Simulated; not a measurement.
**Computed properties of MoN**

```yaml
crystal:
  lattice:
    - [2.97150, 0.00000, 0.00000]
    - [-1.48575, 2.57340, 0.00000]
    - [0.00000, 0.00000, 6.21793]
  atoms:
    - { symbol: Mo, position: [0.33333, 0.66667, 0.02858] }
    - { symbol: Mo, position: [0.66667, 0.33333, 0.52858] }
    - { symbol: N, position: [0.33333, 0.66667, 0.34742] }
    - { symbol: N, position: [0.66667, 0.33333, 0.84742] }
```

Atom numbers follow the list: Mo1, Mo2, N3, N4.

The cell was built from the wurtzite type and relaxed in the same program, and has space group P6_3mc; it needn't be a known or the stable phase.

Levels of theory: DFT, PBE, all-electron LAPW, scalar-relativistic; DFT, PBE, PAW with the program's default frozen-core files, scalar-relativistic.

For LAPW: a Γ-centred 13×13×7 k mesh, Fermi–Dirac smearing of 0.05 eV, basis error target 0.5 meV/atom, no spin polarisation. PAW takes a cutoff of 420 eV at this cell. The runs share mesh, smearing and spin set-up. Values come from LAPW unless marked.

| Quantity | Value |
| --- | --- |
| Stress xx, yy, zz (compression positive) | 0.02, 0.02, -0.08 GPa |
| Band gap | none: bands cross the Fermi level, a metal |
| Bader charges (from the PAW run) | Mo1 +1.31, N3 -1.31 e |
| Pressure at this cell | -0.02 GPa |
| Volume per atom | 11.89 Å³ |

(1) Predict this quantity. Density of states at the Fermi level (0.2 eV bin).

(2) Give the computed value. Löwdin charges (with 0.18 e of the cell spilling out of the atomic basis, so their sizes and signs hang on that basis).

Answers

(1) 2.68 states/eV per cell.

(2) Mo1 0.66, N3 -0.58 e.

Cost: of two timed runs behind this (inputs of 4 atoms), the shorter took 50 s of wall time and the longer 4.5 min, on one thread (processor not recorded). Launch command: `dft run input.yaml --threads 1 --pin off --max-ram 3072MiB --backend cpu --events-out ev --progress --plain --runs-dir out`. The program was a development build.
